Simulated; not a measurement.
# Hf4CS8O: the cost of one run

Program: an electronic-structure code. Level of theory: DFT PBE+D3(BJ), scalar-relativistic, plane waves, PAW. These are calculated values, not measurements.

5 further runs of the same task are left out: 5 set aside as unsound or not needed. Runs told in other sessions of the task aren't counted.

## 1. The structure to begin with

It takes space group P-3m1 (No. 164, trigonal). Conventional cell: a = 3.606 Å, b = 3.606 Å, c = 5.771 Å, α = 90.00°, β = 90.00°, γ = 120.00°. Hf (site symmetry -3m) has 6 S at 2.54 Å in its first shell of neighbours. S (site symmetry 3m) has 3 Hf at 2.54 Å in its first shell of neighbours.

Structure file:

```cif
data_structure
_symmetry_space_group_name_H-M 'P 1'
_symmetry_Int_Tables_number 1
_cell_length_a 3.6065
_cell_length_b 3.6065
_cell_length_c 5.7712
_cell_angle_alpha 90.000
_cell_angle_beta 90.000
_cell_angle_gamma 120.000
_cell_volume 65.01
loop_
_atom_site_label
_atom_site_type_symbol
_atom_site_fract_x
_atom_site_fract_y
_atom_site_fract_z
_atom_site_occupancy
Hf1 Hf 0.00000 0.00000 0.00000 1
S1 S 0.66667 0.33333 0.74768 1
S2 S 0.33333 0.66667 0.25232 1
```

It goes back to an entry of the Materials Project.

This cell was relaxed beforehand with the same method: volume 21.67 Å³/atom, gap on the mesh 0.89 eV.

## 2. Plan of the scan

Atoms count from 1 in the order of the input.

CO (O end down) is moved over the surface cell at a fixed height above a rigid substrate; the origin of the map has the adsorbate above S9; the height is held at 3.70 Å.

- position of O13 along the first surface vector, from above S9: 6 values from 0.000 to 0.833, periodic
- position of O13 along the second surface vector, from above S9: 6 values from 0.000 to 0.833, periodic

Nothing else is relaxed. Points are written as (first, second).

The two vectors of the plane (Å): (3.618, 0.000, 0.000); (-1.809, 3.134, 0.000).

## 3. The run at (0/6, 0/6) of the map's two axes

A dipole layer in the vacuum cancels the field that periodic copies would set up if the slab's two faces differ.

The input, input.yaml:

```yaml
crystal:
  lattice:
    - [7.2367046085, 0.0, 0.0]
    - [-3.6183523043, 6.2671700307, 0.0]
    - [0.0, 0.0, 21.7607800614]
  atoms:
    - { symbol: S, position: [0.3333333333, 0.1666666667, 0.1838169399] }
    - { symbol: S, position: [0.3333333333, 0.6666666667, 0.1838169399] }
    - { symbol: S, position: [0.8333333333, 0.1666666667, 0.1838169399] }
    - { symbol: S, position: [0.8333333333, 0.6666666667, 0.1838169399] }
    - { symbol: Hf, position: [0.0, 0.0, 0.2506982753] }
    - { symbol: Hf, position: [0.0, 0.5, 0.2506982753] }
    - { symbol: Hf, position: [0.5, 0.0, 0.2506982753] }
    - { symbol: Hf, position: [0.5, 0.5, 0.2506982753] }
    - { symbol: S, position: [0.1666666667, 0.3333333333, 0.3175796107] }
    - { symbol: S, position: [0.1666666667, 0.8333333333, 0.3175796107] }
    - { symbol: S, position: [0.6666666667, 0.3333333333, 0.3175796107] }
    - { symbol: S, position: [0.6666666667, 0.8333333333, 0.3175796107] }
    - { symbol: O, position: [0.1666666667, 0.3333333333, 0.4876102801] }
    - { symbol: C, position: [0.1666666667, 0.3333333333, 0.5404576503] }
basis:
  ecutwfc: 420
kpoints:
  mp_grid: { grid: [6, 6, 1] }
hamiltonian:
  xc: pbe
  pseudopotentials: { kind: paw, paw: { folder: soft_1 } }
  dispersion: d3bj
scf:
  occupations: { method: gaussian, width: 0.05 }
output:
  forces: true
  eigenvalues: true
efield:
  axis: 3
  dipole_correction: true
  ramp_width: 0.04
```

Started as:

```bash
> dft run input.yaml --threads 1 --pin off --max-ram 3072MiB --backend cpu --events-out ev --progress --plain --runs-dir out
```

What time and memory should one allow on 1 thread of Arm Neoverse V1, shared host?

About 95 s, with a peak of 1.2 GiB.
